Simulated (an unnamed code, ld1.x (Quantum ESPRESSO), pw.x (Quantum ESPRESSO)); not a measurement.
From atom to crystal: PAW potential for N (Z = 7)

N (Z = 7), PAW, made with ld1.x (Quantum ESPRESSO) 7.5 (PBE, scalar-relativistic). Core [He], reference 2s2 2p3. Waves: 2s (bound): rcut 0.75, rcutus 1.00 bohr; 2s channel at -1 Ry: rcut 0.75, rcutus 1.00 bohr; 2p (bound): rcut 1.80, rcutus 2.15 bohr; 2p channel at 0.6 Ry: rcut 1.80, rcutus 2.15 bohr; 3d channel at -0.05 Ry: rcut 1.75, rcutus 2.10 bohr. Local part: all-electron potential smoothed inside 0.85 bohr (lloc = -1). Core correction: none. Augmentation charge: BESSEL, radius 0.70 bohr.

Crystal test: bcc N in pw.x 7.5, no spin, 18³ k-points, Fermi–Dirac smearing 0.01 Ry, cutoffs 45/360 Ry. The lattice is a test structure that the element need not adopt, and mesh and smearing are coarse. Spin polarisation is left out.

pw.x input:

```
&control
  calculation='scf', prefix='x', pseudo_dir='./', outdir='./tmp', tstress=.true., disk_io='low'
/
&system
  ibrav=0, nat=1, ntyp=1, ecutwfc=45, ecutrho=360, nbnd=9,
  occupations='smearing', smearing='fd', degauss=0.01
/
&electrons
  conv_thr=1e-09, mixing_beta=0.4, electron_maxstep=70
/
ATOMIC_SPECIES
N 1.0 N.UPF
CELL_PARAMETERS angstrom
  -1.21908154 1.21908154 1.21908154
  1.21908154 -1.21908154 1.21908154
  1.21908154 1.21908154 -1.21908154
ATOMIC_POSITIONS crystal
N 0.0000 0.0000 0.0000
K_POINTS automatic
18 18 18 0 0 0
```

```bash
pw.x < N.scf.in > N.scf.out
```

Task: How does the run end?

Result: Failed (cdiaghg: S matrix not positive definite). The atomic test gives a lowest overlap eigenvalue of -11.52 in the d channel. The largest radius (2.15 bohr) exceeds half the bond length (2.00 bohr), so the spheres overlap, which is one possible source of error among others. The ghost test of this file was not conclusive. Its overlap operator is not positive definite. Atomic configuration tests: test run stopped at test 3 of 7 (negative rho). The logarithmic derivative shows an extra or strongly shifted pseudo pole above the reference energy (p near 1.15 Ry). The log shows:

```
Message from routine setup:
     using ibrav=0 with symmetry is DISCOURAGED, use correct ibrav instead
     lattice parameter (alat)  =       3.9902  a.u.
     unit-cell volume          =      48.9052 (a.u.)^3
     number of electrons       =         5.00
     number of Kohn-Sham states=            9
     kinetic-energy cutoff     =      45.0000  Ry
     charge density cutoff     =     360.0000  Ry
     scf convergence threshold =      1.0E-09
     Exchange-correlation= SLA  PW   PBX  PBC
     number of k points=   195  Fermi-Dirac smearing, width (Ry)=  0.0100
     iteration #  1     ecut=    45.00 Ry     beta= 0.40
     Error in routine cdiaghg (34):
     S matrix not positive definite
```
